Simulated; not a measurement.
**F started in the widest void in zincblende AlN, 65 atoms, charge −1**

A calculation with the program (PAW, plane waves); the settings stand in the input.

Input:

```yaml
crystal:
  lattice:
    - [8.755444, 0.000000, 0.000000]
    - [0.000000, 8.755444, 0.000000]
    - [0.000000, 0.000000, 8.755444]
  atoms:
    - { symbol: Al, position: [0.000039, 0.999416, 0.999741] }
    - { symbol: Al, position: [0.000033, 0.999404, 0.499853] }
    - { symbol: Al, position: [0.000032, 0.499535, 0.999727] }
    - { symbol: Al, position: [0.996881, 0.500098, 0.500430] }
    - { symbol: Al, position: [0.500156, 0.999408, 0.999729] }
    - { symbol: Al, position: [0.500713, 0.996255, 0.500414] }
    - { symbol: Al, position: [0.500725, 0.500091, 0.996580] }
    - { symbol: Al, position: [0.498825, 0.498223, 0.498526] }
    - { symbol: Al, position: [0.249518, 0.248888, 0.996649] }
    - { symbol: Al, position: [0.251322, 0.250714, 0.498555] }
    - { symbol: Al, position: [0.250090, 0.749549, 0.999725] }
    - { symbol: Al, position: [0.249411, 0.752587, 0.500411] }
    - { symbol: Al, position: [0.750181, 0.249466, 0.999720] }
    - { symbol: Al, position: [0.753218, 0.248797, 0.500392] }
    - { symbol: Al, position: [0.750244, 0.749627, 0.999654] }
    - { symbol: Al, position: [0.750138, 0.749508, 0.499761] }
    - { symbol: Al, position: [0.249520, 0.996316, 0.249210] }
    - { symbol: Al, position: [0.250094, 0.999393, 0.749886] }
    - { symbol: Al, position: [0.251326, 0.498246, 0.251040] }
    - { symbol: Al, position: [0.249411, 0.500083, 0.752910] }
    - { symbol: Al, position: [0.750170, 0.999410, 0.249793] }
    - { symbol: Al, position: [0.750239, 0.999342, 0.749927] }
    - { symbol: Al, position: [0.753223, 0.500079, 0.249103] }
    - { symbol: Al, position: [0.750133, 0.499442, 0.749832] }
    - { symbol: Al, position: [0.996958, 0.248884, 0.249204] }
    - { symbol: Al, position: [0.000028, 0.249461, 0.749889] }
    - { symbol: Al, position: [0.000021, 0.749564, 0.249790] }
    - { symbol: Al, position: [0.999950, 0.749621, 0.749944] }
    - { symbol: Al, position: [0.498845, 0.250722, 0.251030] }
    - { symbol: Al, position: [0.500693, 0.248796, 0.752898] }
    - { symbol: Al, position: [0.500706, 0.752580, 0.249105] }
    - { symbol: Al, position: [0.500076, 0.749510, 0.749843] }
    - { symbol: N, position: [0.124788, 0.124316, 0.124527] }
    - { symbol: N, position: [0.124897, 0.124427, 0.625212] }
    - { symbol: N, position: [0.124897, 0.624993, 0.124653] }
    - { symbol: N, position: [0.124615, 0.625139, 0.625346] }
    - { symbol: N, position: [0.625453, 0.124436, 0.124641] }
    - { symbol: N, position: [0.625568, 0.124188, 0.625306] }
    - { symbol: N, position: [0.625593, 0.625126, 0.124369] }
    - { symbol: N, position: [0.625345, 0.624884, 0.625087] }
    - { symbol: N, position: [0.375161, 0.374716, 0.110758] }
    - { symbol: N, position: [0.375129, 0.374679, 0.639003] }
    - { symbol: N, position: [0.375152, 0.874700, 0.122147] }
    - { symbol: N, position: [0.375081, 0.874624, 0.627620] }
    - { symbol: N, position: [0.875193, 0.374668, 0.122155] }
    - { symbol: N, position: [0.875102, 0.374614, 0.627630] }
    - { symbol: N, position: [0.875174, 0.874715, 0.124252] }
    - { symbol: N, position: [0.875107, 0.874650, 0.625528] }
    - { symbol: N, position: [0.375170, 0.110542, 0.374916] }
    - { symbol: N, position: [0.375145, 0.121948, 0.874920] }
    - { symbol: N, position: [0.375132, 0.638792, 0.374872] }
    - { symbol: N, position: [0.375083, 0.627409, 0.874844] }
    - { symbol: N, position: [0.875191, 0.121938, 0.374892] }
    - { symbol: N, position: [0.875170, 0.124030, 0.874925] }
    - { symbol: N, position: [0.875109, 0.627398, 0.374835] }
    - { symbol: N, position: [0.875107, 0.625320, 0.874869] }
    - { symbol: N, position: [0.111010, 0.374696, 0.374925] }
    - { symbol: N, position: [0.122409, 0.374683, 0.874934] }
    - { symbol: N, position: [0.122415, 0.874700, 0.374896] }
    - { symbol: N, position: [0.124493, 0.874710, 0.874932] }
    - { symbol: N, position: [0.639278, 0.374668, 0.374887] }
    - { symbol: N, position: [0.627867, 0.374615, 0.874837] }
    - { symbol: N, position: [0.627871, 0.874621, 0.374821] }
    - { symbol: N, position: [0.625787, 0.874661, 0.874852] }
    - { symbol: F, position: [0.375111, 0.374553, 0.374831] }
  symmetry: { detect: false }
kpoints:
  mp_grid: { grid: [1, 1, 1], shift: [0.25, 0.25, 0.25] }
hamiltonian:
  xc: pbesol
total_charge: -1
scf:
  occupations: { method: fermi_dirac, width: 0.01 }
neb:
  images: 5
  f_tol: 0.06
  max_iterations: 90
  relax_end_points: true
  final_atoms:
    - { symbol: Al, position: [0.000039, 0.999416, 0.999741] }
    - { symbol: Al, position: [0.000033, 0.999404, 0.499853] }
    - { symbol: Al, position: [0.000032, 0.499535, 0.999727] }
    - { symbol: Al, position: [0.996881, 0.500098, 0.500430] }
    - { symbol: Al, position: [0.500156, 0.999408, 0.999729] }
    - { symbol: Al, position: [0.500713, 0.996255, 0.500414] }
    - { symbol: Al, position: [0.500725, 0.500091, 0.996580] }
    - { symbol: Al, position: [0.498825, 0.498223, 0.498526] }
    - { symbol: Al, position: [0.249518, 0.248888, 0.996649] }
    - { symbol: Al, position: [0.251322, 0.250714, 0.498555] }
    - { symbol: Al, position: [0.250090, 0.749549, 0.999725] }
    - { symbol: Al, position: [0.249411, 0.752587, 0.500411] }
    - { symbol: Al, position: [0.750181, 0.249466, 0.999720] }
    - { symbol: Al, position: [0.753218, 0.248797, 0.500392] }
    - { symbol: Al, position: [0.750244, 0.749627, 0.999654] }
    - { symbol: Al, position: [0.750138, 0.749508, 0.499761] }
    - { symbol: Al, position: [0.249520, 0.996316, 0.249210] }
    - { symbol: Al, position: [0.250094, 0.999393, 0.749886] }
    - { symbol: Al, position: [0.251326, 0.498246, 0.251040] }
    - { symbol: Al, position: [0.249411, 0.500083, 0.752910] }
    - { symbol: Al, position: [0.750170, 0.999410, 0.249793] }
    - { symbol: Al, position: [0.750239, 0.999342, 0.749927] }
    - { symbol: Al, position: [0.753223, 0.500079, 0.249103] }
    - { symbol: Al, position: [0.750133, 0.499442, 0.749832] }
    - { symbol: Al, position: [0.996958, 0.248884, 0.249204] }
    - { symbol: Al, position: [0.000028, 0.249461, 0.749889] }
    - { symbol: Al, position: [0.000021, 0.749564, 0.249790] }
    - { symbol: Al, position: [0.999950, 0.749621, 0.749944] }
    - { symbol: Al, position: [0.498845, 0.250722, 0.251030] }
    - { symbol: Al, position: [0.500693, 0.248796, 0.752898] }
    - { symbol: Al, position: [0.500706, 0.752580, 0.249105] }
    - { symbol: Al, position: [0.500076, 0.749510, 0.749843] }
    - { symbol: N, position: [0.124788, 0.124316, 0.124527] }
    - { symbol: N, position: [0.124897, 0.124427, 0.625212] }
    - { symbol: N, position: [0.124897, 0.624993, 0.124653] }
    - { symbol: N, position: [0.124615, 0.625139, 0.625346] }
    - { symbol: N, position: [0.625453, 0.124436, 0.124641] }
    - { symbol: N, position: [0.625568, 0.124188, 0.625306] }
    - { symbol: N, position: [0.625593, 0.625126, 0.124369] }
    - { symbol: N, position: [0.625345, 0.624884, 0.625087] }
    - { symbol: N, position: [0.375161, 0.374716, 0.110758] }
    - { symbol: N, position: [0.375129, 0.374679, 0.639003] }
    - { symbol: N, position: [0.375152, 0.874700, 0.122147] }
    - { symbol: N, position: [0.375081, 0.874624, 0.627620] }
    - { symbol: N, position: [0.875193, 0.374668, 0.122155] }
    - { symbol: N, position: [0.875102, 0.374614, 0.627630] }
    - { symbol: N, position: [0.875174, 0.874715, 0.124252] }
    - { symbol: N, position: [0.875107, 0.874650, 0.625528] }
    - { symbol: N, position: [0.375170, 0.110542, 0.374916] }
    - { symbol: N, position: [0.375145, 0.121948, 0.874920] }
    - { symbol: N, position: [0.375132, 0.638792, 0.374872] }
    - { symbol: N, position: [0.375083, 0.627409, 0.874844] }
    - { symbol: N, position: [0.875191, 0.121938, 0.374892] }
    - { symbol: N, position: [0.875170, 0.124030, 0.874925] }
    - { symbol: N, position: [0.875109, 0.627398, 0.374835] }
    - { symbol: N, position: [0.875107, 0.625320, 0.874869] }
    - { symbol: N, position: [0.111010, 0.374696, 0.374925] }
    - { symbol: N, position: [0.122409, 0.374683, 0.874934] }
    - { symbol: N, position: [0.122415, 0.874700, 0.374896] }
    - { symbol: N, position: [0.124493, 0.874710, 0.874932] }
    - { symbol: N, position: [0.639278, 0.374668, 0.374887] }
    - { symbol: N, position: [0.627867, 0.374615, 0.874837] }
    - { symbol: N, position: [0.627871, 0.874621, 0.374821] }
    - { symbol: N, position: [0.625787, 0.874661, 0.874852] }
    - { symbol: F, position: [0.500111, 0.499553, 0.249831] }
```

Command:

```sh
dft run in.yaml --threads 8 --pin off --max-ram 118750MiB --runs-dir r --events-out ev --progress --plain --backend cuda --devices 0, --max-vram 170GiB
```

The output:

```
8    -0.00162545     0.00275603
  atom  36  N      0.00486854    -0.00368387     0.00204966
  atom  37  N      0.00496683    -0.00156589     0.00334094
  atom  38  N      0.00449473    -0.00325887     0.00314777
  atom  39  N      0.00426314    -0.00282013     0.00266603
  atom  40  N      0.00541843    -0.00174348     0.00352306
  atom  41  N      0.00452885    -0.00037954     0.00306746
  atom  42  N      0.00493951    -0.00403744     0.00042990
  atom  43  N      0.00429372    -0.00275888     0.00307891
  atom  44  N      0.00585021    -0.00139362     0.00329959
  atom  45  N      0.00342862    -0.00221358     0.00265278
  atom  46  N      0.00598609    -0.00224603     0.00288599
  atom  47  N      0.00535646    -0.00117739     0.00331606
  atom  48  N      0.00440382    -0.00304622     0.00294435
  atom  49  N      0.00584489    -0.00086037     0.00408453
  atom  50  N      0.00510151    -0.00292277     0.00234089
  atom  51  N      0.00429418    -0.00220071     0.00219703
  atom  52  N      0.00533558    -0.00195427     0.00305056
  atom  53  N      0.00466509    -0.00213159     0.00267225
  atom  54  N      0.00510659    -0.00225909     0.00383905
  atom  55  N      0.00435630    -0.00196685     0.00282871
  atom  56  N      0.00491285    -0.00265759     0.00182727
  atom  57  N      0.00501806    -0.00041340     0.00195754
  atom  58  N      0.00482395    -0.00256868     0.00158063
  atom  59  N      0.00490835    -0.00170746     0.00241258
  atom  60  N      0.00517333    -0.00220630     0.00362564
  atom  61  N      0.00293027    -0.00179669     0.00322475
  atom  62  N      0.00590828    -0.00228652     0.00336191
  atom  63  N      0.00507351    -0.00224971     0.00376849
  atom  64  N      0.00469844    -0.00233336     0.00256271
  atom  65  F      0.00007707    -0.00043458     0.00127771
  max |Σ_I F_I| component: 2.75e-4 eV/Å
End of that report.
Error: Image 6 of the NEB, an end point, was to be relaxed (`neb.relax_end_points`), and it is not shown to lie in another minimum than the other end point. Relax both end points, each by itself: where they come to one geometry there is no path between them; else run the band between what they come to
```

The calculation stopped without meeting its thresholds.

Run time: the PBEsol path search behind this (65 atoms in its input) lasted 9.2 s of wall time on one NVIDIA GB200 GPU, with 8 threads of Arm Neoverse V2. The host was shared with other jobs. The program was a development build.
